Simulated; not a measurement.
Cu Kα1 powder pattern (kinematic, no thermal factors).
2θ (°) (relative intensity): 17.46 (100, 1 0 0), 24.79 (70, 1 1 0), 30.49 (3, 1 1 1), 35.35 (45, 2 0 0), 39.69 (51, 2 1 0), 43.66 (33, 2 1 1), 50.85 (30, 2 2 0), 54.18 (26, 3 0 0), 57.38 (15, 3 1 0), 60.46 (2, 3 1 1), 63.45 (10, 2 2 2), 66.37 (11, 3 2 0), 69.22 (18, 3 2 1), 74.78 (5, 4 0 0), 77.50 (15, 4 1 0), 80.19 (9, 4 1 1), 82.86 (1, 3 3 1), 85.51 (14, 4 2 0), 88.16 (11, 4 2 1)

The pattern is computed from a structure relaxed with DFT PBE, scalar-relativistic, plane waves, PAW. No spin polarisation. Its elements are Au, Cl, Mg.

Question: Give the structure.

Answer: MgAuCl$_{3}$.
Space group Pm-3m (No. 221). a = 5.074 Å, b = 5.074 Å, c = 5.074 Å, α = 90.00°, β = 90.00°, γ = 90.00°
```json
{"atom": "Mg", "site": "1b", "symmetry": "m-3m", "x": "0.5000", "y": "0.5000", "z": "0.5000"}
{"atom": "Au", "site": "1a", "symmetry": "m-3m", "x": "0.0000", "y": "0.0000", "z": "0.0000"}
{"atom": "Cl", "site": "3d", "symmetry": "4/mm.m", "x": "0.5000", "y": "0.0000", "z": "0.0000"}
```

A pattern alone doesn't exclude other cells with like lines; this is the one computed.

The structure comes from a generated guess; another structure or a mixture of phases may lie lower.

Wall time of the runs with 5 atoms in the input, where recorded: PBE cell relaxation, 32 s; PBE single point, 49 s. They ran on one thread of Arm Neoverse V1. Each time covers all that its run computed. The hosts were shared, so the times are rough. The program was a development build.
